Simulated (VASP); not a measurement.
# AlIn7As8 (F-43m) in VASP: notebook

Runs on AlIn7As8. Level: PBEsol. Tasks: relaxation of cell and atoms.

All numbers are computed with VASP 6.6.1; they aren't measurements. Logs are shortened: lines on timing, memory, paths and dates and some standing lists are left out, and cuts for length are marked.

**1. The structure**

The structure is cubic, space group F-43m (No. 216). Conventional cell: a = 11.978 Å, b = 11.978 Å, c = 11.978 Å, α = 90.00°, β = 90.00°, γ = 90.00°. Al (site symmetry -43m) is surrounded by 4 As at 2.59 Å. In (site symmetry 2mm) has 4 As at 2.59 Å as nearest neighbours. In (site symmetry -43m) has 4 As at 2.59 Å as nearest neighbours. As (site symmetry 3m) is surrounded by 1 Al at 2.59 Å and 3 In at 2.59 Å. As (site symmetry 3m) has 4 In at 2.59 Å as nearest neighbours.

The cell was built by a generator and needn't be a form met in nature.

**2. Relaxation of cell and atoms, PBEsol**

File INCAR:

```
SYSTEM = AlIn7As8
PREC = Accurate
ENCUT = 600
EDIFF = 1E-6
ISMEAR = 0
SIGMA = 0.03
LREAL = .False.
LASPH = .True.
NELM = 80
ALGO = Normal
ISIF = 3
LWAVE = .False.
LCHARG = .False.
GGA = PS
IBRION = 2
NSW = 90
EDIFFG = -0.01
KPAR = 4
```

File KPOINTS:

```
regular mesh
0
Gamma
  6 6 6
  0 0 0
```

File POSCAR:

```
AlIn7As8
1.0
   -5.9891000000      0.0000000000      5.9891000000
   -5.9891000000     -5.9891000000      0.0000000000
    0.0000000000     -5.9891000000      5.9891000000
Al In As
1 7 8
Direct
    0.0000000000      0.5000000000      0.0000000000
    0.0000000000      0.0000000000      0.0000000000
    0.0000000000      0.5000000000      0.5000000000
    0.0000000000      0.0000000000      0.5000000000
    0.5000000000      0.5000000000      0.0000000000
    0.5000000000      0.0000000000      0.0000000000
    0.5000000000      0.5000000000      0.5000000000
    0.5000000000      0.0000000000      0.5000000000
    0.1250000000      0.1250000000      0.1250000000
    0.1250000000      0.6250000000      0.1250000000
    0.1250000000      0.1250000000      0.6250000000
    0.1250000000      0.6250000000      0.6250000000
    0.6250000000      0.1250000000      0.1250000000
    0.6250000000      0.6250000000      0.1250000000
    0.6250000000      0.1250000000      0.6250000000
    0.6250000000      0.6250000000      0.6250000000
```

Potentials or basis: VASP PAW PBE potentials, release 64 (Al, In_d, As).

The run is started by

```console
$ cat potpaw_PBE.64/Al/POTCAR potpaw_PBE.64/In_d/POTCAR potpaw_PBE.64/As/POTCAR > POTCAR
$ mpirun -np 4 vasp_std > vasp.out
```

OUTCAR:

```text
SYSTEM = AlIn7As8
   PREC = Accurate
   ENCUT = 600
   EDIFF = 1E-6
   ISMEAR = 0
   LREAL = .False.
   LASPH = .True.
   NELM = 80
   ISIF = 3
   GGA = PS
   IBRION = 2
   NSW = 90
   EDIFFG = -0.01

 ion  position               nearest neighbor table
   1  0.000  0.500  0.000-   9 2.59  10 2.59  12 2.59  14 2.59
   2  0.000  0.000  0.000-   9 2.59  10 2.59  11 2.59  13 2.59
   3  0.000  0.500  0.500-  10 2.59  11 2.59  12 2.59  16 2.59
   4  0.000  0.000  0.500-   9 2.59  11 2.59  12 2.59  15 2.59
   5  0.500  0.500  0.000-  10 2.59  13 2.59  14 2.59  16 2.59
   6  0.500  0.000  0.000-   9 2.59  13 2.59  14 2.59  15 2.59
[... 8 lines left out ...]
  15  0.625  0.125  0.625-   4 2.59   6 2.59   7 2.59   8 2.59
  16  0.625  0.625  0.625-   3 2.59   5 2.59   7 2.59   8 2.59

  LATTYP: Found a face centered cubic cell.
 ALAT       =    11.9782000000

  Lattice vectors:

 A1 = (  -5.9891000000,   0.0000000000,   5.9891000000)
 A2 = (  -5.9891000000,  -5.9891000000,   0.0000000000)
 A3 = (   0.0000000000,  -5.9891000000,   5.9891000000)

Analysis of symmetry for initial positions (statically):
=====================================================================
 Subroutine PRICEL returns:
 Original cell was already a primitive cell.

 Routine SETGRP: Setting up the symmetry group for a
 face centered cubic supercell.

 Subroutine GETGRP returns: Found 24 space group operations
 (whereof  4 operations were pure point group operations)
 out of a pool of 48 trial point group operations.

The static configuration has the point symmetry C_2v.
 The point group associated with its full space group is T_d .

Analysis of symmetry for dynamics (positions and initial velocities):
=====================================================================
 Subroutine PRICEL returns:
 Original cell was already a primitive cell.

 Routine SETGRP: Setting up the symmetry group for a
 face centered cubic supercell.

 Subroutine GETGRP returns: Found 24 space group operations
 (whereof  4 operations were pure point group operations)
 out of a pool of 48 trial point group operations.

The dynamic configuration has the point symmetry C_2v.
 The point group associated with its full space group is T_d .

 Subroutine INISYM returns: Found 24 space group operations
 (whereof  4 operations are pure point group operations),
 and found     1 'primitive' translations

----------------------------------------------------------------------------------------

                                     Primitive cell

  volume of cell :     429.6499

  direct lattice vectors                    reciprocal lattice vectors
    -5.989100000  0.000000000  5.989100000    -0.083484998  0.083484998  0.083484998
    -5.989100000 -5.989100000  0.000000000    -0.083484998 -0.083484998 -0.083484998
     0.000000000 -5.989100000  5.989100000     0.083484998 -0.083484998  0.083484998

  length of vectors
     8.469866446  8.469866446  8.469866446     0.144600258  0.144600258  0.144600258

  position of ions in fractional coordinates (direct lattice)
     0.000000000  0.500000000  0.000000000
     0.000000000  0.000000000  0.000000000
     0.000000000  0.500000000  0.500000000
     0.000000000  0.000000000  0.500000000
     0.500000000  0.500000000  0.000000000
     0.500000000  0.000000000  0.000000000
[... 8 lines left out ...]
     0.625000000  0.125000000  0.625000000
     0.625000000  0.625000000  0.625000000

  ion indices of the primitive-cell ions
   primitive index   ion index
                 1           1
                 2           2
                 3           3
                 4           4
                 5           5
                 6           6
[... 8 lines left out ...]
                15          15
                16          16

----------------------------------------------------------------------------------------

 KPOINTS: regular mesh

Automatic generation of k-mesh.
 Grid dimensions read from file:
 generate k-points for:    6    6    6

 Generating k-lattice:

  Cartesian coordinates                     Fractional coordinates (reciprocal lattice)
    -0.013914166  0.013914166  0.013914166     0.166666667  0.000000000  0.000000000
    -0.013914166 -0.013914166 -0.013914166     0.000000000  0.166666667  0.000000000
     0.013914166 -0.013914166  0.013914166     0.000000000  0.000000000  0.166666667

  Length of vectors
     0.024100043  0.024100043  0.024100043

  Shift w.r.t. Gamma in fractional coordinates (k-lattice)
     0.000000000  0.000000000  0.000000000

 Subroutine IBZKPT returns following result:
 ===========================================

 Found     16 irreducible k-points:

 Following reciprocal coordinates:
            Coordinates               Weight
  0.000000  0.000000  0.000000      1.000000
  0.166667  0.000000  0.000000      8.000000
  0.333333  0.000000  0.000000      8.000000
  0.500000  0.000000  0.000000      4.000000
  0.166667  0.166667  0.000000      6.000000
  0.333333  0.166667  0.000000     24.000000
[... 8 lines left out ...]
 -0.333333  0.333333  0.166667     24.000000
 -0.333333  0.500000  0.166667     12.000000
   k-points           NKPTS =     16   k-points in BZ     NKDIM =     16   number of bands    NBANDS=     80
   number of dos      NEDOS =    301   number of ions     NIONS =     16
   total plane-waves  NPLWV = 343000
   dimension x,y,z NGX =    70 NGY =   70 NGZ =   70
   dimension x,y,z NGXF=   140 NGYF=  140 NGZF=  140
   ions per type =               1   7   8
   NGX,Y,Z   is equivalent  to a cutoff of  13.74, 13.74, 13.74 a.u.
   NGXF,Y,Z  is equivalent  to a cutoff of  27.48, 27.48, 27.48 a.u.
 SYSTEM =  AlIn7As8
   PREC   = accura    normal or accurate (medium, high low for compatibility)
   ISTART =      0    job   : 0-new  1-cont  2-samecut
   ICHARG =      2    charge: 1-file 2-atom 10-const
   ISPIN  =      1    spin polarized calculation?
   LNONCOLLINEAR =      F non collinear calculations
   LSORBIT =      F    spin-orbit coupling
   LASPH  =      T    aspherical Exc in radial PAW
   ENCUT  =  600.0 eV  44.10 Ry    6.64 a.u.  16.92 16.92 16.92*2*pi/ulx,y,z
   NELM   =     80;   NELMIN=  2; NELMDL= -5     # of ELM steps
   EDIFF  = 0.1E-05   stopping-criterion for ELM
   LREAL  =      F    real-space projection
   EDIFFG = -.1E-01   stopping-criterion for IOM
   NSW    =     90    number of steps for IOM
   IBRION =      2    ionic relax: 0-MD 1-quasi-New 2-CG
   NFREE  =      1    steps in history (QN), initial steepest desc. (CG)
   ISIF   =      3    stress and relaxation
   ISYM   =      2    0-nonsym 1-usesym 2-fastsym
   POTIM  = 0.5000    time-step for ionic-motion
   TEBEG  =    0.0;   TEEND  =   0.0 temperature during run
   PSTRESS=    0.0 pullay stress
   NELECT =     134.0000    total number of electrons
   NUPDOWN=      -1.0000    fix difference up-down
   EMIN   =  10.00;   EMAX   =-10.00  energy-range for DOS
   EFERMI =   0.00;   METHOD = LEGACY
   ISMEAR =     0;   SIGMA  =   0.03  broadening in eV -4-tet -1-fermi 0-gaus
   EFERMI_NEDOS =   21; number of points for ismear=-14 and -15
   IALGO  =     38    algorithm
   IMIX   =      4    mixing-type and parameters
     AMIX     =   0.40;   BMIX     =  1.00
     AMIX_MAG =   1.60;   BMIX_MAG =  1.00
  volume/ion in A,a.u.               =      26.85       181.21
  Fermi-wavevector in a.u.,A,eV,Ry     =   1.110209  2.097991 16.770061  1.232565
  Thomas-Fermi vector in A             =   2.246758
   LORBIT       =      0    0 simple, 1 ext, 2 COOP (PROOUT), +10 PAW based schemes
   GGA     = PS    functional components
   LHFCALC =     F    Hartree Fock is set to
   AEXX    =    0.0000 exact exchange contribution
   IVDW    =     0    specifies the selected vdW correction
   LEPSILON=     F    determine dielectric tensor
   LRPA    =     F    only Hartree local field effects (RPA)
 conjugate gradient relaxation of ions
 non-spin polarized calculation
 Gauss-broadening in eV      SIGMA  =   0.03
  energy-cutoff  :      600.00
  volume of cell :      429.65
 maximum number of plane-waves:     14375
 NGX is ok and might be reduce to    70
   NGX = 33   NGY = 33   NGZ = 33

--------------------------------------- Ionic step        1  -------------------------------------------

 number of electron     133.9999978 magnetization

 Free energy of the ion-electron system (eV)
  ---------------------------------------------------
  ext. energy  EPLUGINS =         0.00000000
  ---------------------------------------------------
  free energy    TOTEN  =       -69.10338446 eV

  energy without entropy =      -69.10315859  energy(sigma->0) =      -69.10327153

 E-fermi :   4.4067     XC(G=0):  -9.3048

 val. band max:        4.3969278877   @ k =   0.0000   0.0000   0.0000
 cond. band min:       5.3201626287   @ k =   0.1667   0.0000   0.0000
 fundamental gap:      0.9232347410
 Fermi energy:         4.4067142513

 k-point     1 :       0.0000    0.0000    0.0000
  band No.  band energies     occupation
      1     -10.1310      2.00000
      2     -10.1310      2.00000
      3     -10.1310      2.00000
      4     -10.0840      2.00000
      5     -10.0463      2.00000
      6     -10.0463      2.00000
[... 1301 lines left out ...]
     78       8.2089      0.00000
     79       8.3216      0.00000
 [bands above 79 left out]

------------------------ aborting loop because EDIFF is reached ----------------------------------------

  FORCE on cell =-STRESS in cart. coord.  units (eV):
  Direction    XX          YY          ZZ          XY          YZ          ZX
  --------------------------------------------------------------------------------------
  -------------------------------------------------------------------------------------
  Total        4.6718547      4.6718547      4.6718547      0.0000000     -0.0000000     -0.0000000
  in kB       17.4214870     17.4214870     17.4214870      0.0000000     -0.0000000     -0.0000000
  external PRESSURE =      17.4214870 kB  Pullay stress =       0.0000000 kB
[... 131 lines left out ...]
  FREE ENERGIE OF THE ION-ELECTRON SYSTEM (eV)
  ---------------------------------------------------
  free  energy   TOTEN  =       -69.2968033191 eV

  energy  without entropy=      -69.2965889360  energy(sigma->0) =      -69.29669613

[... ionic steps 4 to 7 ...]

--------------------------------------- Ionic step        8  -------------------------------------------

 number of electron     133.9999986 magnetization

------------------------ aborting loop because EDIFF is reached ----------------------------------------

  FORCE on cell =-STRESS in cart. coord.  units (eV):
  Direction    XX          YY          ZZ          XY          YZ          ZX
  --------------------------------------------------------------------------------------
  -------------------------------------------------------------------------------------
  Total       -0.0076106     -0.0076106     -0.0076106     -0.0000000      0.0000000     -0.0000000
  in kB       -0.0277045     -0.0277045     -0.0277045     -0.0000000      0.0000000     -0.0000000
  external PRESSURE =      -0.0277045 kB  Pullay stress =       0.0000000 kB
[... 85 lines left out ...]
  energy  without entropy=      -69.3784255422  energy(sigma->0) =      -69.37853307

--------------------------------------- Ionic step       10  -------------------------------------------

 number of electron     133.9999986 magnetization

 Free energy of the ion-electron system (eV)
  ---------------------------------------------------
  ext. energy  EPLUGINS =         0.00000000
  ---------------------------------------------------
  free energy    TOTEN  =       -69.37871516 eV

  energy without entropy =      -69.37850006  energy(sigma->0) =      -69.37860761

 E-fermi :   4.1317     XC(G=0):  -9.2002

 val. band max:        4.1225138783   @ k =   0.0000   0.0000   0.0000
 cond. band min:       4.9434365521   @ k =   0.1667   0.0000   0.0000
 fundamental gap:      0.8209226738
 Fermi energy:         4.1316736382

 k-point     1 :       0.0000    0.0000    0.0000
  band No.  band energies     occupation
      1     -10.2870      2.00000
      2     -10.2870      2.00000
      3     -10.2870      2.00000
      4     -10.2491      2.00000
      5     -10.1954      2.00000
      6     -10.1954      2.00000
[... 1301 lines left out ...]
     78       7.9404      0.00000
     79       8.0732      0.00000
 [bands above 79 left out]

------------------------ aborting loop because EDIFF is reached ----------------------------------------

  FORCE on cell =-STRESS in cart. coord.  units (eV):
  Direction    XX          YY          ZZ          XY          YZ          ZX
  --------------------------------------------------------------------------------------
  -------------------------------------------------------------------------------------
  Total       -0.0338430     -0.0338430     -0.0338430      0.0000000     -0.0000000     -0.0000000
  in kB       -0.1231282     -0.1231282     -0.1231282      0.0000000     -0.0000000     -0.0000000
  external PRESSURE =      -0.1231282 kB  Pullay stress =       0.0000000 kB
[... 31 lines left out ...]
  FREE ENERGIE OF THE ION-ELECTRON SYSTEM (eV)
  ---------------------------------------------------
  free  energy   TOTEN  =       -69.3787151618 eV

  energy  without entropy=      -69.3785000576  energy(sigma->0) =      -69.37860761

 reached required accuracy - stopping structural energy minimisation
```

It took 43 min on 4 MPI ranks of Intel Xeon Platinum 8488C (Sapphire Rapids), shared host; peak memory 1.2 GiB.

What came out:

- Free energy: -69.3787 eV
- Relaxed volume: 27.52 Å³/atom
- Relaxed cell: a = 8.540 Å, b = 8.540 Å, c = 8.540 Å, α = 60.00°, β = 60.00°, γ = 60.00°
- Space group after relaxing (to 0.05 Å): F-43m (No. 216)
- Energy gained by relaxing: 17.2 meV/atom
- Ionic steps: 10
- Pressure after relaxing: 0.0 GPa
- Band gap on the k mesh: none (metal or under the smearing width)

The path:
| step | energy change (eV) | largest force (eV/Å) | pressure (GPa) | volume (Å³) |
| --- | --- | --- | --- | --- |
| 1 | 0.0000 | 1.0232 | 1.74 | 429.65 |
| 2 | -0.1934 | 0.5002 | -0.89 | 448.06 |
| 3 | -0.1934 | 0.5090 | -0.85 | 447.74 |
| 4 | -0.2630 | 0.1876 | -0.31 | 442.97 |
| 5 | -0.2732 | 0.0847 | 0.00 | 440.35 |
| 6 | -0.2732 | 0.0846 | -0.01 | 440.50 |
| 7 | -0.2749 | 0.0381 | -0.02 | 440.33 |
| 8 | -0.2752 | 0.0223 | 0.00 | 440.13 |
| 9 | -0.2753 | 0.0183 | 0.01 | 440.18 |
| 10 | -0.2753 | 0.0069 | -0.01 | 440.37 |

Final structure:
```
Al In As
1.0
    -6.03852    0.00000    6.03852
    -6.03852   -6.03852    0.00000
     0.00000   -6.03852    6.03852
Al In As
1 7 8
Direct
  0.00000 0.50000 0.00000
  0.00067 0.99933 0.00067
  0.00067 0.50067 0.49933
  0.00067 0.99933 0.49933
  0.49933 0.50067 0.00067
  0.49933 0.99933 0.00067
  0.49933 0.50067 0.49933
  0.50000 0.00000 0.50000
  0.11995 0.14016 0.11995
  0.11995 0.61995 0.11995
  0.12507 0.12498 0.62498
  0.11995 0.61995 0.64016
  0.62498 0.12498 0.12507
  0.64016 0.61995 0.11995
  0.62498 0.12498 0.62498
  0.62498 0.62507 0.62498
```

Caveat: the PAW data sets were made with another functional, which shifts forces and pressure a little.

[end of part 1 of 2]
